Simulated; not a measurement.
Level of theory: DFT PBE, scalar-relativistic, plane waves, PAW. Settings: cutoff 420 eV, Γ-centred meshes spaced at most about 0.3 Å⁻¹, and about 0.25 Å⁻¹ or finer for metals (2π included), Gaussian smearing. No spin polarisation in the final relaxations.

These are static total energies at zero pressure. All come from trial cells, and lower structures may exist.

Task: These unrelaxed guesses for Zr2OF2 are each relaxed within their symmetry. Order them by the energy at which they end, lowest first.
1.

```cif
data_structure
_symmetry_space_group_name_H-M 'P-3m1'
_symmetry_Int_Tables_number 164
_cell_length_a 3.4512
_cell_length_b 3.4512
_cell_length_c 6.0408
_cell_angle_alpha 90.000
_cell_angle_beta 90.000
_cell_angle_gamma 120.000
_cell_volume 62.31
loop_
_atom_site_label
_atom_site_type_symbol
_atom_site_symmetry_multiplicity
_atom_site_Wyckoff_symbol
_atom_site_fract_x
_atom_site_fract_y
_atom_site_fract_z
_atom_site_occupancy
Zr1 Zr 2 d 0.33333 0.66667 0.62000 1
O1 O 1 a 0.00000 0.00000 0.00000 1
F1 F 2 d 0.33333 0.66667 0.29000 1
```

2.

```cif
data_structure
_symmetry_space_group_name_H-M 'P4/mbm'
_symmetry_Int_Tables_number 127
_cell_length_a 6.2422
_cell_length_b 6.2422
_cell_length_c 3.4965
_cell_angle_alpha 90.000
_cell_angle_beta 90.000
_cell_angle_gamma 90.000
_cell_volume 136.24
loop_
_atom_site_label
_atom_site_type_symbol
_atom_site_symmetry_multiplicity
_atom_site_Wyckoff_symbol
_atom_site_fract_x
_atom_site_fract_y
_atom_site_fract_z
_atom_site_occupancy
Zr1 Zr 4 g 0.62113 0.12113 0.00000 1
O1 O 2 a 0.00000 0.00000 0.00000 1
F1 F 4 h 0.17914 0.67914 0.50000 1
```

3.

```cif
data_structure
_symmetry_space_group_name_H-M 'I4/mmm'
_symmetry_Int_Tables_number 139
_cell_length_a 3.8155
_cell_length_b 3.8155
_cell_length_c 9.4862
_cell_angle_alpha 90.000
_cell_angle_beta 90.000
_cell_angle_gamma 90.000
_cell_volume 138.10
loop_
_atom_site_label
_atom_site_type_symbol
_atom_site_symmetry_multiplicity
_atom_site_Wyckoff_symbol
_atom_site_fract_x
_atom_site_fract_y
_atom_site_fract_z
_atom_site_occupancy
Zr1 Zr 4 e 0.00000 0.00000 0.38259 1
O1 O 2 a 0.00000 0.00000 0.00000 1
F1 F 4 d 0.50000 0.00000 0.25000 1
```

Result: 2 (ends in P4/mbm, 0 meV/atom), 1 (ends in P-3m1, 175 meV/atom), 3 (ends in I4/mmm, 0.83 eV/atom).

Weakly bound directions are ill-defined at this level, which has no dispersion term (P-3m1), and this can change margins and order among such cells. With atoms moved at random, P-3m1 came back. Other cells relaxed within their symmetry can be saddle points. Some candidate types were left out of the draw beforehand, so a known form may be missing.

Timing: 3 of the runs behind this (PBE cell relaxation; inputs of 5 to 10 atoms) took 1.8 to 5.2 min of wall time each, on one thread of Arm Neoverse V1. Launch command: `dft run input.yaml --threads 1 --pin off --max-ram 2560MiB --backend cpu --events-out ev --progress --plain --runs-dir out`. The hosts were shared, and the program was a development build.
